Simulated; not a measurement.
**Formation energy of SrTe (WC-type structure)**

Level of theory: DFT, PBE, scalar-relativistic, no spin polarisation; plane waves to 420 eV with PAW datasets, Γ-centred 10×10×8 mesh, 0.05 eV Gaussian smearing. The datasets are the program's generated set soft_2.

This is a trial structure: the heavier alkaline earths' oxides and chalcogenides take the rock-salt structure.

Symmetry: P-6m2, No. 187, hexagonal system. Conventional cell: a = 4.591 Å, b = 4.591 Å, c = 4.220 Å, α = 90.00°, β = 90.00°, γ = 120.00°. Sr (site symmetry -6m2) has 6 Te at 3.39 Å as nearest neighbours. Te (site symmetry -6m2) has 6 Sr at 3.39 Å as nearest neighbours. (Shells end 15 % past the nearest neighbour.)

The elements were computed in their standard states with the same datasets, cutoff and functional. Absolute energies hang on the potentials; compare differences alone.

Energy of the relaxed cell (2 atoms, smearing extrapolated to zero): -10527.397 eV. Elements, in eV/atom: Sr -3544.220, Te -6979.958.

Task: What is the formation energy?

Result: [-10527.397 − (1 × -3544.220 + 1 × -6979.958)] / 2 = -1.61 eV/atom, or -155 kJ per mole of atoms.

The value is for 0 K, without zero-point energy. A negative value shows stability against the elements alone, not against other compounds or structures.

Bader charges against formal ones: Sr +1.42 (+2), Te −1.42 (−2). The cations give up 71 % of the formal charge; Bader charges stay under formal ones because the anions' density reaches into the cations' basins.

Formal charges Sr²⁺, Te²⁻ balance and leave closed shells on every ion, so a band insulator is expected, and the gap is 1.86 eV.

Semilocal functionals underestimate band gaps, commonly by a third or more. For elements this heavy, spin–orbit coupling would shift levels and gaps; it isn't included here.

Timing: the PBE single point behind this (2 atoms in its input) took 28 s on 2 threads of Arm Neoverse V2, with a peak memory of 0.46 GiB. Launch command: `dft run input.yaml --threads 2 --pin off --max-ram 2662MiB --backend cpu --events-out ev --progress --plain --runs-dir out`. The host was shared, and the program was a development build.
